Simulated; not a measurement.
## Is this Al4Co3Ru structure a true minimum?

The cell was found from a structure generator's guess, not taken from experiment.

The calculation used an electronic-structure code, DFT PBE, scalar-relativistic, plane waves, PAW. Cutoff 420 eV; k points 8×8×12 on the computed 8-atom cell (Γ-centred); Gaussian smearing, width 0.10 eV; no spin polarisation.

The cell below (8 atoms, space group P4/mmm (No. 123)) is relaxed within its symmetry.

```
Al Co Ru
1.0
     5.77474    0.00000    0.00000
     0.00000    5.77474    0.00000
     0.00000    0.00000    2.91812
Al Co Ru
4 3 1
Direct
  0.74705 0.74705 0.00000
  0.74705 0.25295 0.00000
  0.25295 0.74705 0.00000
  0.25295 0.25295 0.00000
  0.00000 0.50000 0.50000
  0.50000 0.00000 0.50000
  0.50000 0.50000 0.50000
  0.00000 0.00000 0.50000
```

For the test it was strained at random (σ = 1.5 % a component), the atoms were moved at random (σ = 0.10 Å), and all was relaxed again on a coarse 8×4×4 mesh (in the run’s order of axes) with 0.20 eV smearing, with no symmetry imposed.

Trial moments died out on the coarse mesh, so the last step has no spin; another magnetic start might hold.

Question: Does it come back?

Answer: It returns, within 1 meV/atom of the unmoved cell on that mesh and with the same symmetry when read at 0.1 Å. No instability shows in this cell; modes of other wave vectors, which need another repeat, aren't tested. Another cell of Al4Co3Ru relaxed alike, in Im-3m, lies 13 meV/atom lower, so this cell isn't the stable form at this level.

Wall times with 8 atoms in the input, where recorded: PBE single point (2 runs), 2.6 to 24 s each; PBE cell relaxation (3 runs), 16 to 58 s each. They ran on one thread of AMD EPYC 9R45 (Zen 5). Launch command: `dft run input.yaml --threads 1 --pin off --max-ram 2560MiB --backend cpu --events-out ev --progress --plain --runs-dir out`. Each time covers all that its run computed. The hosts were shared, and the program was a development build.
